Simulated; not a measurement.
All numbers below come from DFT PBE, scalar-relativistic, plane waves, PAW. All cells share a 420 eV cutoff and Γ-centred k meshes spaced about 0.3 Å⁻¹ or finer (0.25 for metals, 2π included). No spin polarisation in the final relaxations.

All energies are static (0 K, no zero-point motion). All come from trial cells, and lower structures may exist.

Question: Order these relaxed structures of BiO5 by energy, lowest first, with the energy over the lowest of them.
A.

```
CELL_PARAMETERS angstrom
3.73971 0.00000 0.00000
0.00000 3.73971 0.00000
0.00000 0.00000 12.43768
ATOMIC_POSITIONS crystal
Bi 0.00000 0.50000 0.89192
Bi 0.50000 0.00000 0.10808
O 0.50000 0.50000 0.00000
O 0.00000 0.00000 0.00000
O 0.00000 0.50000 0.63285
O 0.00000 0.50000 0.53535
O 0.00000 0.50000 0.18438
O 0.00000 0.50000 0.29267
O 0.50000 0.00000 0.36715
O 0.50000 0.00000 0.46465
O 0.50000 0.00000 0.81562
O 0.50000 0.00000 0.70733
```

B.

```
CELL_PARAMETERS angstrom
0.00000 4.16380 5.85225
2.14220 0.00000 5.85225
2.14220 4.16380 0.00000
ATOMIC_POSITIONS crystal
Bi 0.50000 0.50000 0.50000
O 0.36824 0.21440 0.78560
O 0.21440 0.36824 0.63176
O 0.63176 0.78560 0.21440
O 0.78560 0.63176 0.36824
O 0.00000 0.00000 0.00000
```

Answer: A (0 meV/atom), B (133 meV/atom). Forms: A P4/nmm; B Fmmm. Counting O atoms around Bi (those within 1.25 times the shortest such distance or 1.15 times the sum of covalent radii; a plus sign parts nearer from farther groups): A has Bi 4+4; B has Bi 2+4. A and B both hold O–O pairs.

Weakly bound directions are ill-defined at this level, which has no dispersion term (P4/nmm, Fmmm), and this can change margins and order among such cells. Spin–orbit coupling, which can matter for Bi, is left out. In Fmmm an odd number of electrons in the primitive cell allows no gap without spin; a larger cell or a magnetic state could open one. A magnetic state wasn't ruled out in cells without spin, among them P4/nmm. The P4/nmm cell has imaginary phonons, to 255i cm⁻¹ on its k mesh, which in a cell without a gap can be an artefact. Without a clear test, and held by symmetry: Fmmm. Some candidate types were left out of the draw beforehand, so a known form may be missing.

Time and hardware: 4 of the runs behind this (inputs of 6 to 12 atoms; 1 unconverged or failed) lasted 76 s to 7.1 min of wall time each, on one thread of AMD EPYC 7R43 (Zen 3). Launch command: `dft run input.yaml --threads 1 --pin off --max-ram 2560MiB --backend cpu --events-out ev --progress --plain --runs-dir out`. The hosts were shared with other jobs. The program was a development build.
